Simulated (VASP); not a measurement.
# Y (Pm-3m) in VASP: further runs, part 2 of 2

VASP 6.6.1. The steps go on from the part before.

## 3. Single point, PBE (volume scaled by 0.975)

Contents of INCAR:

```
  PREC = Accurate
  ENCUT = 520
  EDIFF = 1E-6
  ISMEAR = -1
  SIGMA = 0.08
  LREAL = F
  LASPH = T
  NELM = 80
  ALGO = Normal
  ISIF = 2
  LWAVE = F
  LCHARG = F
  GGA = PE
  NBANDS = 12
```

Contents of KPOINTS:

```
regular mesh
0
Gamma
  11 11 11
```

Contents of POSCAR:

```
Y
1.0
    3.2383518682      0.0000000000      0.0000000000
    0.0000000000      3.2383518682      0.0000000000
    0.0000000000      0.0000000000      3.2383518682
Y
1
Direct
    0.0000000000      0.0000000000      0.0000000000
```

Potentials or basis: VASP PAW PBE potentials, release 64 (Y_sv).

Started as:

```
cat potpaw_PBE.64/Y_sv/POTCAR > POTCAR
mpirun -np 1 vasp_std > vasp.out
```

OUTCAR:

```text
PREC = Accurate
   ENCUT = 520
   EDIFF = 1E-6
   ISMEAR = -1
   LREAL = F
   LASPH = T
   NELM = 80
   ISIF = 2
   GGA = PE

 ion  position               nearest neighbor table
   1  0.000  0.000  0.000-

  LATTYP: Found a simple cubic cell.
 ALAT       =     3.2383518682

  Lattice vectors:

 A1 = (   3.2383518682,   0.0000000000,   0.0000000000)
 A2 = (   0.0000000000,   3.2383518682,   0.0000000000)
 A3 = (   0.0000000000,   0.0000000000,   3.2383518682)

Analysis of symmetry for initial positions (statically):
=====================================================================
 Subroutine PRICEL returns:
 Original cell was already a primitive cell.

 Routine SETGRP: Setting up the symmetry group for a
 simple cubic supercell.

 Subroutine GETGRP returns: Found 48 space group operations
 (whereof 48 operations were pure point group operations)
 out of a pool of 48 trial point group operations.

The static configuration has the point symmetry O_h .

Analysis of symmetry for dynamics (positions and initial velocities):
=====================================================================
 Subroutine PRICEL returns:
 Original cell was already a primitive cell.

 Routine SETGRP: Setting up the symmetry group for a
 simple cubic supercell.

 Subroutine GETGRP returns: Found 48 space group operations
 (whereof 48 operations were pure point group operations)
 out of a pool of 48 trial point group operations.

The dynamic configuration has the point symmetry O_h .

 Subroutine INISYM returns: Found 48 space group operations
 (whereof 48 operations are pure point group operations),
 and found     1 'primitive' translations

----------------------------------------------------------------------------------------

                                     Primitive cell

  volume of cell :      33.9603

  direct lattice vectors                    reciprocal lattice vectors
     3.238351868  0.000000000  0.000000000     0.308799056  0.000000000  0.000000000
     0.000000000  3.238351868  0.000000000     0.000000000  0.308799056  0.000000000
     0.000000000  0.000000000  3.238351868     0.000000000  0.000000000  0.308799056

  length of vectors
     3.238351868  3.238351868  3.238351868     0.308799056  0.308799056  0.308799056

  position of ions in fractional coordinates (direct lattice)
     0.000000000  0.000000000  0.000000000

  ion indices of the primitive-cell ions
   primitive index   ion index
                 1           1

----------------------------------------------------------------------------------------

 KPOINTS: regular mesh

Automatic generation of k-mesh.
 Grid dimensions read from file:
 generate k-points for:   11   11   11

 Generating k-lattice:

  Cartesian coordinates                     Fractional coordinates (reciprocal lattice)
     0.028072641  0.000000000  0.000000000     0.090909091  0.000000000  0.000000000
     0.000000000  0.028072641  0.000000000     0.000000000  0.090909091  0.000000000
     0.000000000  0.000000000  0.028072641     0.000000000  0.000000000  0.090909091

  Length of vectors
     0.028072641  0.028072641  0.028072641

  Shift w.r.t. Gamma in fractional coordinates (k-lattice)
     0.000000000  0.000000000  0.000000000

 Subroutine IBZKPT returns following result:
 ===========================================

 Found     56 irreducible k-points:

 Following reciprocal coordinates:
            Coordinates               Weight
  0.000000  0.000000  0.000000      1.000000
  0.090909  0.000000  0.000000      6.000000
  0.181818  0.000000  0.000000      6.000000
  0.272727  0.000000  0.000000      6.000000
  0.363636  0.000000  0.000000      6.000000
  0.454545  0.000000  0.000000      6.000000
[... 16 lines left out ...]
  0.181818  0.090909  0.090909     24.000000
  0.272727  0.090909  0.090909     24.000000
 [... further k-points ...]
   k-points           NKPTS =     56   k-points in BZ     NKDIM =     56   number of bands    NBANDS=     12
   number of dos      NEDOS =    301   number of ions     NIONS =      1
   total plane-waves  NPLWV =  13824
   dimension x,y,z NGX =    24 NGY =   24 NGZ =   24
   dimension x,y,z NGXF=    48 NGYF=   48 NGZF=   48
   ions per type =               1
   NGX,Y,Z   is equivalent  to a cutoff of  12.32, 12.32, 12.32 a.u.
   NGXF,Y,Z  is equivalent  to a cutoff of  24.64, 24.64, 24.64 a.u.
 SYSTEM =  unknown system
   PREC   = accura    normal or accurate (medium, high low for compatibility)
   ISTART =      0    job   : 0-new  1-cont  2-samecut
   ICHARG =      2    charge: 1-file 2-atom 10-const
   ISPIN  =      1    spin polarized calculation?
   LNONCOLLINEAR =      F non collinear calculations
   LSORBIT =      F    spin-orbit coupling
   LASPH  =      T    aspherical Exc in radial PAW
   ENCUT  =  520.0 eV  38.22 Ry    6.18 a.u.   6.02  6.02  6.02*2*pi/ulx,y,z
   NELM   =     80;   NELMIN=  2; NELMDL= -5     # of ELM steps
   EDIFF  = 0.1E-05   stopping-criterion for ELM
   LREAL  =      F    real-space projection
   EDIFFG = 0.1E-04   stopping-criterion for IOM
   NSW    =      0    number of steps for IOM
   IBRION =     -1    ionic relax: 0-MD 1-quasi-New 2-CG
   NFREE  =      0    steps in history (QN), initial steepest desc. (CG)
   ISIF   =      2    stress and relaxation
   ISYM   =      2    0-nonsym 1-usesym 2-fastsym
   POTIM  = 0.5000    time-step for ionic-motion
   TEBEG  =    0.0;   TEEND  =   0.0 temperature during run
   PSTRESS=    0.0 pullay stress
   NELECT =      11.0000    total number of electrons
   NUPDOWN=      -1.0000    fix difference up-down
   EMIN   =  10.00;   EMAX   =-10.00  energy-range for DOS
   EFERMI =   0.00;   METHOD = LEGACY
   ISMEAR =    -1;   SIGMA  =   0.08  broadening in eV -4-tet -1-fermi 0-gaus
   EFERMI_NEDOS =   21; number of points for ismear=-14 and -15
   IALGO  =     38    algorithm
   IMIX   =      4    mixing-type and parameters
     AMIX     =   0.40;   BMIX     =  1.00
     AMIX_MAG =   1.60;   BMIX_MAG =  1.00
  volume/ion in A,a.u.               =      33.96       229.18
  Fermi-wavevector in a.u.,A,eV,Ry     =   1.124299  2.124616 17.198410  1.264047
  Thomas-Fermi vector in A             =   2.260970
   LORBIT       =      0    0 simple, 1 ext, 2 COOP (PROOUT), +10 PAW based schemes
   GGA     = PE    functional components
   LHFCALC =     F    Hartree Fock is set to
   AEXX    =    0.0000 exact exchange contribution
   IVDW    =     0    specifies the selected vdW correction
   LEPSILON=     F    determine dielectric tensor
   LRPA    =     F    only Hartree local field effects (RPA)
 non-spin polarized calculation
  energy-cutoff  :      520.00
  volume of cell :       33.96
 maximum number of plane-waves:       931
   NGX = 13   NGY = 13   NGZ = 13

 number of electron      10.9999999 magnetization

 Free energy of the ion-electron system (eV)
  ---------------------------------------------------
  ext. energy  EPLUGINS =         0.00000000
  ---------------------------------------------------
  free energy    TOTEN  =        -5.66217763 eV

  energy without entropy =       -5.61067282  energy(sigma->0) =       -5.63642522

 E-fermi :   2.8356     XC(G=0):  -9.2456

 val. band max:        2.8313658063   @ k =   0.2727   0.0909   0.0909
 cond. band min:       2.8512298291   @ k =   0.2727   0.1818   0.0000
 fundamental gap:      0.0198640228
 Fermi energy:         2.8356429628

 k-point     1 :       0.0000    0.0000    0.0000
  band No.  band energies     occupation
      1     -40.1308      2.00000
      2     -19.7542      2.00000
      3     -19.7542      2.00000
      4     -19.7542      2.00000
      5      -1.6721      2.00000
      6       2.1988      1.99930
      7       2.1988      1.99930
      8       8.1526      0.00000
      9       8.1526      0.00000
     10       8.1526      0.00000
     11      13.1169      0.00000
     12      13.1169      0.00000

 k-point     2 :       0.0909    0.0000    0.0000
  band No.  band energies     occupation
      1     -40.1250      2.00000
      2     -19.8176      2.00000
      3     -19.7489      2.00000
      4     -19.7489      2.00000
      5      -1.5075      2.00000
      6       2.2488      1.99870
      7       2.3430      1.99578
      8       7.8382      0.00000
      9       7.8382      0.00000
     10       8.1727      0.00000
     11      12.3434      0.00000
     12      13.5163      0.00000
[... 316 lines left out ...]
 k-point    24 :       0.2727    0.0909    0.0909
  band No.  band energies     occupation
      1     -40.0777      2.00000
      2     -20.1811      2.00000
      3     -19.7747      2.00000
      4     -19.7683      2.00000
      5      -0.0903      2.00000
      6       2.8314      1.02673
      7       3.2404      0.01261
      8       6.1318      0.00000
      9       6.2085      0.00000
     10       7.7409      0.00000
     11      10.7622      0.00000
     12      14.4796      0.00000

 [... further k-points ...]
[... 5 lines left out ...]
  --------------------------------------------------------------------------------------
  -------------------------------------------------------------------------------------
  Total        0.1417192      0.1417192      0.1417192     -0.0000000      0.0000000     -0.0000000
  in kB        6.6860112      6.6860112      6.6860112     -0.0000000      0.0000000     -0.0000000
  external PRESSURE =       6.6860112 kB  Pullay stress =       0.0000000 kB

 VOLUME and BASIS-vectors are now :
 -----------------------------------------------------------------------------
  energy-cutoff  :      520.00
  volume of cell :       33.96
      direct lattice vectors                 reciprocal lattice vectors
     3.238351868  0.000000000  0.000000000     0.308799056  0.000000000  0.000000000
     0.000000000  3.238351868  0.000000000     0.000000000  0.308799056  0.000000000
     0.000000000  0.000000000  3.238351868     0.000000000  0.000000000  0.308799056

 POSITION                                       TOTAL-FORCE (eV/Angst)
 -----------------------------------------------------------------------------------
      0.00000      0.00000      0.00000         0.000000      0.000000      0.000000
 -----------------------------------------------------------------------------------
    total drift:                                0.000000      0.000000      0.000000

  FREE ENERGIE OF THE ION-ELECTRON SYSTEM (eV)
  ---------------------------------------------------
  free  energy   TOTEN  =        -5.6621776331 eV

  energy  without entropy=       -5.6106728164  energy(sigma->0) =       -5.63642522
```

stdout:

```text
POSCAR found type information on POSCAR Y
 POSCAR found :  1 types and       1 ions
 scaLAPACK will be used
 LDA part: xc-table for (Slater+PW92), standard interpolation
 POSCAR, INCAR and KPOINTS ok, starting setup
 FFT: planning ... GRIDC
 FFT: planning ... GRID_SOFT
 FFT: planning ... GRID
 WAVECAR not read
 entering main loop
```

Wall time 7.6 s (1 thread of Intel Xeon Platinum 8559C (Emerald Rapids), shared host); peak memory 0.16 GiB.

What came out:

```yaml
Free_energy: -5.6622 eV
Pressure: 0.7 GPa
Band_gap_on_the_k_mesh: none (metal or under the smearing width)
```

Levels at points of the mesh, in eV from the Fermi level:
```csv
k point,band 2,band 3,band 4,band 5,band 6,band 7,band 8,band 9,band 10,band 11
"(0.00, 0.00, 0.00)",-22.59,-22.59,-22.59,-4.51,-0.64,-0.64,5.32,5.32,5.32,10.28
```
